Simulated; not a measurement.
Computed with DFT PBE, scalar-relativistic, plane waves, PAW, and for the lanthanide a 4f-in-core norm-conserving potential. The cells use cutoffs of 630 to 770 eV and Γ-centred k meshes spaced at most about 0.3 Å⁻¹ (about 0.25 or finer for metals, 2π included). No spin polarisation in the final relaxations.

Each of these unrelaxed guesses is relaxed in cell and atoms within its symmetry. A guess keeps its type if space group and coordination stay and the shape of the cell changes little (axis ratios within about 15 %, angles within 6°); the volume may change.

1. SrPr3Hg

```
Sr Pr Hg
1.0
     5.56443    0.00000    0.00000
    -2.78222    4.81894    0.00000
     0.00000    0.00000    5.77247
Sr Pr Hg
1 3 1
Direct
  0.00000 0.00000 0.50000
  0.50000 0.00000 0.00000
  0.00000 0.50000 0.00000
  0.50000 0.50000 0.00000
  0.00000 0.00000 0.00000
```

2. ErSbPb4

```
Er Sb Pb
1.0
     0.00000    4.35815    4.35815
     4.35815    0.00000    4.35815
     4.35815    4.35815    0.00000
Er Sb Pb
1 1 4
Cartesian
  4.3581 4.3581 4.3581
  6.5372 6.5372 6.5372
  1.0829 1.0829 1.0829
  1.0829 3.2752 3.2752
  3.2752 1.0829 3.2752
  3.2752 3.2752 1.0829
```

3. TmZnS3

```
Tm Zn S
1.0
     4.91597    0.00000    0.00000
    -2.45799    4.25736    0.00000
     0.00000    0.00000    5.16653
Tm Zn S
1 1 3
Direct
  0.00000 0.00000 0.50000
  0.00000 0.00000 0.00000
  0.50000 0.00000 0.50000
  0.00000 0.50000 0.50000
  0.50000 0.50000 0.50000
```

4. Dy2Be

```
Dy Be
1.0
     3.89107    0.00000    0.00000
    -1.94553    3.36976    0.00000
     0.00000    0.00000    4.89702
Dy Be
2 1
Cartesian
  0.0000 2.2465 1.9882
  1.9455 1.1233 2.9088
  0.0000 0.0000 0.0000
```

Q: Which guesses survive the relaxation?

A: Guesses 1, 2 and 3 keep their type.

```json
{"guess": "1", "kept": "yes", "start group": "P6/mmm", "end group": "P6/mmm", "V start (Å³/atom)": "31.0", "V end": "47.0", "b/a and c/a, end over start": "1.00, 0.88", "nearest neighbours start": "Hg 8, Pr 6, Sr 2", "nearest neighbours end": "Hg 8, Pr 6, Sr 2"}
{"guess": "2", "kept": "yes", "start group": "F-43m", "end group": "F-43m", "V start (Å³/atom)": "27.6", "V end": "31.2", "b/a and c/a, end over start": "1.00, 1.00", "nearest neighbours start": "Er 16, Pb 6, Sb 16", "nearest neighbours end": "Er 16, Pb 6, Sb 16"}
{"guess": "3", "kept": "yes", "start group": "P6/mmm", "end group": "P6/mmm", "V start (Å³/atom)": "21.6", "V end": "30.4", "b/a and c/a, end over start": "1.00, 1.08", "nearest neighbours start": "S 6, Tm 8, Zn 2", "nearest neighbours end": "S 6, Tm 8, Zn 2"}
{"guess": "4", "kept": "no", "start group": "P-3m1", "end group": "P-3m1", "V start (Å³/atom)": "21.4", "V end": "23.7", "b/a and c/a, end over start": "1.00, 0.61", "nearest neighbours start": "Be 6, Dy 3", "nearest neighbours end": "Be 6, Dy 6"}
```

Neighbours count within 15 % of an atom's shortest distance; end groups are read at 0.02 Å (0.05 Å in metals).

Spin–orbit coupling, which can matter for Hg, Pb and Sb, is left out. In TmZnS3 P6/mmm an odd number of valence electrons (the lanthanide is held trivalent, its 4f shell in the core) allows no gap without spin; another valence of the lanthanide, a larger cell or a magnetic state could open one. Cells relaxed within their symmetry can be saddle points.

The lanthanide is trivalent by construction, without f bands, f moments or other valences.

Timing: 4 of the runs behind this (PBE cell relaxation; inputs of 3 to 6 atoms) took 3.8 to 7.7 min of wall time each, on one thread of Intel Xeon at 2.5 GHz (Skylake/Cascade Lake). Launch command: `dft run input.yaml --threads 1 --pin off --max-ram 2560MiB --backend cpu --events-out ev --progress --plain --runs-dir out`. The hosts were shared, so the times are rough. The program was a development build.
